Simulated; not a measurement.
YN built on the zincblende prototype, relaxed with r2SCAN: 7 runs, each a construction of maximally localised Wannier functions. The symmetry is F-43m (No. 216, cubic); conventional cell a = 5.267 Å, 18.27 Å³ an atom. Y has 4 N at 2.28 Å; N has 4 Y at 2.28 Å. These are computed values for a spin-unpolarised cell that may be hypothetical; none is a measurement.

```
CELL_PARAMETERS angstrom
0.00000 2.63372 2.63372
2.63372 0.00000 2.63372
2.63372 2.63372 0.00000
ATOMIC_POSITIONS crystal
Y 0.00000 0.00000 0.00000
N 0.25000 0.25000 0.25000
```

Windows count from the top of the filled bands; a dash means that no such window was set (without an outer window there is no disentanglement).

| functional | SCF mesh | trial orbitals | functions | mesh | window (eV) | frozen (eV) | Ω total (Å²) | Ω invariant (Å²) | largest spread (Å²) | least projectability | interpolation miss of the model's filled bands (eV, to the nearest computed level) |
| --- | --- | --- | --- | --- | --- | --- | --- | --- | --- | --- | --- |
| PBE | 6×6×6 | N s, N p | 4 | 6×6×6 | – | – | 6.48 | 5.71 | 1.62 | 0.81 | 0.021 |
| PBE | 6×6×6 | N s, N p | 4 | 4×4×4 | – | – | 6.00 | 5.26 | 1.50 | 0.82 | 0.068 |
| PBE | 6×6×6 | N p | 3 | 6×6×6 | – | – | 6.06 | 5.90 | 2.02 | 0.80 | 0.021 |
| r2SCAN | 6×6×6 | N s, N p | 4 | 6×6×6 | – | – | 6.29 | 5.54 | 1.57 | 0.82 | 0.016 |
| HSE06 | 6×6×6 | N p | 3 | 6×6×6 | – | – | 5.69 | 5.57 | 1.90 | 0.82 | – |

Task: Estimate from these rows what the further settings give.
```
functional  SCF mesh  trial orbitals  functions   mesh  window (eV)  frozen (eV)
       PBE     6×6×6        N s, N p          4  8×8×8            –            –
     HSE06     6×6×6        N s, N p          4  6×6×6            –            –
```

Result:
```json
{"functional": "PBE", "SCF mesh": "6×6×6", "trial orbitals": "N s, N p", "functions": "4", "mesh": "8×8×8", "window (eV)": "–", "frozen (eV)": "–", "Ω total (Å²)": "6.67", "Ω invariant (Å²)": "5.89", "largest spread (Å²)": "1.67", "least projectability": "0.81", "interpolation miss of the model's filled bands (eV, to the nearest computed level)": "0.002"}
{"functional": "HSE06", "SCF mesh": "6×6×6", "trial orbitals": "N s, N p", "functions": "4", "mesh": "6×6×6", "window (eV)": "–", "frozen (eV)": "–", "Ω total (Å²)": "6.15", "Ω invariant (Å²)": "5.40", "largest spread (Å²)": "1.54", "least projectability": "0.83", "interpolation miss of the model's filled bands (eV, to the nearest computed level)": "–"}
```

For N s, N p with PBE the spread goes 6.00 Å² (4×4×4), 6.48 Å² (6×6×6), 6.67 Å² (8×8×8): finite differences on a coarse mesh understate it.

Time and hardware: 7 timed runs behind this (inputs of 2 atoms) took 0.95 to 58 s of wall time each (median 1.5 s), on 4 threads of Arm Neoverse V1. Launch command: `dft run input.yaml --threads 4 --pin off --max-ram 3686MiB --backend cpu --events-out ev --progress --plain --runs-dir out`. The hosts were shared with other jobs. The program was a development build.
